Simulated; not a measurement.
input.yaml

```yaml
crystal:
  lattice:
    - [3.6220148665, 0.0, 0.0]
    - [-1.8110074333, 3.1367568872, 0.0]
    - [0.0, 0.0, 12.1590698766]
  atoms:
    - { symbol: Pr, position: [0.0, 1.0, 1.0], spin: 2.359, spin_axis: [0, 0, 1] }
    - { symbol: Pr, position: [0.0, 1.0, 0.5], spin: 2.359, spin_axis: [0, 0, 1] }
    - { symbol: Pr, position: [0.3333333333, 0.6666666667, 0.75], spin: -2.381, spin_axis: [0, 0, 1] }
    - { symbol: Pr, position: [0.6666666667, 0.3333333333, 0.25], spin: -2.381, spin_axis: [0, 0, 1] }
hamiltonian:
  xc: revpbe
  pseudopotentials:
    kind: paw_fr
    paw:
      Pr: "pseudopotentials/Pr.paw"
basis:
  ecutwfc: 420
  fft_grid_basis: typed
kpoints:
  mp_grid: { grid: [10, 10, 3], shift: [0, 0, 0] }
magnetization:
  noncollinear: true
  spin_orbit: true
scf:
  occupations: { method: fermi_dirac, width: 0.05 }
```

and its output:

```
band count auto-derived: 118, from the close of a first SCF at 64 (N_el = 52.0; filled up to band 52; 64 by the electrons, moments and atoms)
Engine: dft, x86_64-unknown-linux-gnu
Pseudopotentials: kind: paw_fr
Pseudopotential: Pr, paw_fr, valence charge 13, recommended cutoff 420 eV (normal) 
Functional definition: revPBE
  parameter kappa = 1.245
  parameter beta = 0.06672455060314922
  exchange = pbe_x(kappa = kappa, mu = beta*pi^2/3)
  correlation = pbe_c(beta = beta)
Crystal: 4 atoms, lattice volume = 138.144 Å³
Basis set: ecut = 420 eV, 2657 PW (Γ)
Bands: 64, of which v1, the nominal top of the filled ones, is band 52 counted from 1 (51 counted from 0)
Symmetry: 12 space group operations + 12 with time reversal
Magnetic group: BNS 194.270 (UNI 1500), of the structure as read, at distance tolerance 5.2e-5 Å
k-points: 28 of 300 (time reversal used)
Projection manifold: j_resolved (fully-relativistic pseudo-atomic orbitals)
Non-local potential: Pr, projectors of the file, l = 0: 3, l = 1: 4, l = 2: 4, l = 3: 6
PAW form: soft (Blöchl's): semilocal exchange-correlation on the pseudo side does not see the compensation charge
PAW frozen core: Pr, regenerated for the run's functional, and the local potential with it (the file was generated under x = pbe(κ = 0.804, μ = 0.2195149727645171), c = pbe(β = 0.06672455060314922))
PAW one-centre angular grid: Pr, 590 points (default); XC on 64 Gauss nodes
Initial density: superposition of atomic densities (chi_scale 0.1, normalization cell)
Starting moments: Σ|m| = 9.48 μB on 4 of 4 sites
Initial wavefunctions: pseudopotential atomic-orbital guess
Functional: x = revpbe(κ = 1.245, μ = 0.2195149727645171), c = pbe(β = 0.06672455060314922)
iter 1 solved again at ethr=7.45e-4 eV; its pass at ethr=3.10e-3 eV (dr2=3.88e-1 eV) is discarded
SCF iter   1: F=—  HF=-27790.162664 eV  |F-HF|=—  |Δ(HF+E_count)|=         —  Δρ=1.68e-1  dr2=4.24e-1  dr2_m=8.95e0  ethr=7.45e-4  |M|=3.32e-1 ∫|m|=9.08e0 μB  |m|>n=0.0e0 m-floor=0.0e0 τ_xc=1.4e-14 mc-row=0.0e0  β_m=1.00  ⟨swp⟩=1.1  Hψ=12490  notcnv=0
eigensolver tolerance schedule calibrated: the retry pair's looser diagonalisation under-reported the residual by θ = 0.09 (0.14/decade); ethr = c·dr2/N_el runs at the constant in force after the calibration composes with the one it found (an armed cap, an earlier calibration), c = 5.1e-2
spin=Noncollinear: Kerker preconditioning applied to the charge; magnetization (m_x, m_y, m_z) channels mix plain (no charge-response kernel on spin).
SCF iter   2: F=—  HF=-27788.974686 eV  |F-HF|=—  |Δ(HF+E_count)|=    1.19e0  Δρ=1.84e-1  dr2=7.30e1  dr2_m=9.72e0  ethr=4.16e-4  |M|=4.82e0 ∫|m|=9.80e0 μB  |m|>n=0.0e0 m-floor=0.0e0 τ_xc=3.1e-3 mc-row=0.0e0  β_m=0.30  ⟨swp⟩=4.0  Hψ=6533  notcnv=0
...
  k-point 1: bands = ["-23.9510", "-23.9485", "-23.9483", "-23.9459", "-22.9406", "-22.9388", "-22.9373", "-22.9354", "-7.6280", "-7.6274", "-7.5513", "-7.5512", "-7.2492", "-7.2490", "-7.1892", "-7.1887", "-4.8574", "-4.8518", "-4.7291", "-4.7237", "-4.5612", "-4.5579", "-4.5564", "-4.5530", "-4.2968", "-4.2899", "-4.1145", "-4.1080", "-3.7296", "-3.7270", "-3.7253", "-3.7228", "8.7378", "8.7430", "9.2498", "9.2545", "10.3671", "10.3743", "10.4070", "10.4133", "11.5500", "11.5956", "11.5974", "11.6251", "11.6363", "11.6527", "11.6590", "11.6704", "11.9944", "12.0034", "12.0054", "12.0111", "12.2360", "12.2450", "12.2461", "12.2515", "12.7100", "12.7115", "12.7168", "12.7251", "12.8055", "12.8073", "12.8116", "12.8217", "12.8873", "12.9137", "12.9157", "12.9223", "12.9403", "12.9582", "13.2681", "13.3215", "13.3473", "13.3863", "13.4090", "13.4143", "13.4243", "13.4411", "13.4556", "13.4610", "13.4919", "13.4985", "13.5118", "13.5235", "13.5452", "13.5502", "13.5519", "13.5644", "13.6050", "13.6095", "13.6804", "13.6852", "13.7062", "13.7535", "13.8089", "13.8102", "13.8203", "13.8522", "13.8532", "13.8766", "13.8790", "13.8850", "13.8883", "13.9025", "13.9177", "14.0081", "14.0101", "14.0994", "14.1622", "14.2751", "14.2818", "14.2898", "14.2955", "14.3607", "14.4147", "14.4242", "14.4458", "14.4600"]
  k-point 2: bands = ["-23.9402", "-23.9376", "-23.9357", "-23.9331", "-22.9302", "-22.9284", "-22.9241", "-22.9223", "-7.6711", "-7.6705", "-7.5324", "-7.5316", "-7.3115", "-7.3112", "-7.1991", "-7.1986", "-4.9163", "-4.9124", "-4.6647", "-4.6605", "-4.6482", "-4.6370", "-4.5993", "-4.5864", "-4.4535", "-4.4455", "-4.0805", "-4.0727", "-3.8020", "-3.7992", "-3.7980", "-3.7961", "8.8135", "8.8196", "9.9299", "9.9382", "10.4438", "10.4532", "10.6568", "10.6604", "11.4756", "11.5672", "11.5875", "11.5969", "11.6232", "11.6433", "11.6488", "11.6759", "11.9853", "11.9924", "12.0064", "12.0123", "12.2268", "12.2287", "12.2478", "12.2528", "12.4445", "12.6000", "12.6869", "12.6874", "12.7157", "12.7172", "12.7832", "12.7856", "12.7991", "12.8052", "12.8096", "12.8186", "12.8234", "12.8244", "13.0621", "13.1264", "13.2032", "13.2202", "13.2352", "13.2537", "13.2737", "13.3157", "13.4384", "13.4556", "13.4767", "13.5132", "13.5220", "13.5367", "13.5372", "13.5918", "13.5930", "13.6041", "13.6072", "13.6306", "13.6502", "13.6645", "13.6836", "13.7000", "13.7002", "13.7143", "13.7587", "13.7967", "13.8156", "13.8546", "13.8761", "13.9210", "13.9709", "13.9855", "14.0180", "14.0408", "14.2229", "14.2433", "14.2592", "14.2639", "14.3329", "14.3969", "14.4308", "14.4634", "14.5110", "14.5889", "14.6612", "14.7058"]
  k-point 27: bands = ["-23.8111", "-23.8110", "-23.8085", "-23.8084", "-22.7997", "-22.7997", "-22.7977", "-22.7977", "-7.9211", "-7.9185", "-7.9103", "-7.9088", "-7.5212", "-7.5207", "-7.5096", "-7.5080", "-5.4336", "-5.4281", "-5.3807", "-5.3766", "-4.9476", "-4.9369", "-4.8329", "-4.8243", "-4.5955", "-4.5597", "-4.4826", "-4.4758", "-4.4509", "-4.4377", "-4.4256", "-4.3748", "11.0744", "11.0849", "11.0927", "11.1138", "11.4178", "11.5046", "11.6520", "11.7118", "11.7441", "11.7805", "11.8118", "11.8228", "11.8506", "11.8817", "11.9411", "11.9776", "11.9888", "12.0147", "12.0430", "12.0760", "12.1331", "12.1516", "12.2070", "12.2104", "12.3012", "12.3356", "12.3635", "12.3949", "12.4385", "12.4395", "12.4877", "12.4901", "12.5016", "12.5086", "12.5427", "12.5486", "12.5972", "12.6073", "12.6257", "12.6319", "12.6706", "12.6898", "12.6965", "12.7447", "13.0498", "13.1187", "13.1809", "13.2001", "13.2118", "13.2499", "13.2798", "13.2963", "13.3262", "13.3436", "13.3720", "13.3842", "13.4364", "13.4494", "13.4656", "13.4831", "13.5625", "13.5950", "13.6327", "13.7609", "13.7808", "13.8017", "13.9585", "13.9639", "14.0683", "14.0855", "14.1183", "14.1350", "14.1515", "14.1730", "14.2182", "14.2293", "14.3383", "14.3484", "14.3622", "14.3756", "14.9537", "15.0629", "15.1405", "15.1772", "15.8321", "15.9820"]
```

With an open f shell the SCF can settle in more than one state.

Run time: the run behind this (4 atoms in its input) needed 2.6 min of wall time on 4 threads (processor not recorded). The program was a development build.
